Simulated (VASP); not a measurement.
Runs of VASP 6.6.1 on C. The structure is cubic, space group Fm-3m (No. 225). The conventional cell has a = 3.086 Å, b = 3.086 Å, c = 3.086 Å, α = 90.00°, β = 90.00°, γ = 90.00°. Around C (site symmetry m-3m) lie 12 C at 2.18 Å. This isn't the form of C at room conditions, which is graphite.

| task | level | potentials or basis | cell | gap on the mesh (eV) | pressure (GPa) |
| --- | --- | --- | --- | --- | --- |
| electric field gradients | PBEsol | VASP PAW PBE potentials, release 64 (C) | as given | none | -6.9 |
| electric field gradients | LDA | VASP PAW LDA potentials, release 64 (C) | functional lda, volume scaled by 1.04, PAW files | none | (a) |
| single point | PBE | VASP PAW PBE potentials, release 64 (C) | as given | none | 0.1 |
| single point | PBEsol | VASP PAW PBE potentials, release 64 (C) | functional pbesol, volume scaled by 0.96 | none | 0.0 |

Alike in all rows: no spin polarisation; k mesh 16 × 16 × 16; cutoff (eV) 520; smearing fermi-dirac 0.03 eV.

Fill in the values left out.

(a) -15.3.

Caveats: the PAW data sets were made with another functional, which shifts forces and pressure a little (some runs); so large a pressure means that the cell lies far from this level's equilibrium, or that cutoff or potentials fall short (some runs).

A gap of «none» marks a metal or a gap under the smearing width.

Run times: 4 timed runs behind this took 4.1 to 4.9 s of wall time each, on one MPI rank of Intel Xeon Platinum 8488C (Sapphire Rapids). For example: PBEsol single point, 4.3 s; PBE single point, 4.6 s. Launch command: `mpirun -np 1 vasp_std > vasp.out`. The times give a sense of scale, and aren't a controlled comparison. The hosts were shared, so the times are rough.
